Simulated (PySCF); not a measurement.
Molecule: C2FH3, in a box.

```xyz
6
Lattice="12.0000 0.0000 0.0000 0.0000 12.0000 0.0000 0.0000 0.0000 11.0000" Properties=species:S:1:pos:R:3 pbc="T T T"
C     5.4755    6.2010    5.0561
C     6.4811    6.0755    5.9425
F     6.9546    4.9244    6.3296
H     4.9565    5.3002    4.6997
H     5.1244    7.1427    4.8440
H     7.0819    6.9450    6.2825
```

The cell isn't the ideal one: atoms moved at random, drawn with an rms of 0.05 Å.

Base run:

```yaml
Program: PySCF 2.14.0
Functional: RPBE
Dispersion: D3
Potentials_or_basis: 6-31g* (all-electron)
k_mesh: 1 × 1 × 1
Occupations: fixed
Spin: no spin polarisation
```

Its results: gap between the frontier levels 5.61 eV.

Problem. After a change of settings the same cell gave: gap between the frontier levels 7.17 eV. Which change was it?
A. functional from RPBE to rSCAN; dispersion from D3 to D3(BJ)
B. functional from RPBE to PBE; dispersion from D3 to none
C. functional from RPBE to BHandHLYP; dispersion from D3 to D3(BJ)
D. functional from RPBE to HSE03

Solution. D.

HSE03 gives the wider gap, since exact exchange removes part of the self-interaction.

Caveats: this is a molecule in a periodic box at the Γ point, so its band gap is the HOMO-LUMO gap; the basis of atomic orbitals isn't converged, which shifts pressures, moduli and gaps; this program's HSE differs a little from the usual definition (some runs).

Timing: 5 timed runs behind this (inputs of 6 atoms) took 6.5 to 9.1 s of wall time each (median 7.5 s), on 2 threads of Intel Xeon at 2.7 GHz. The hosts were shared, so the times are rough.
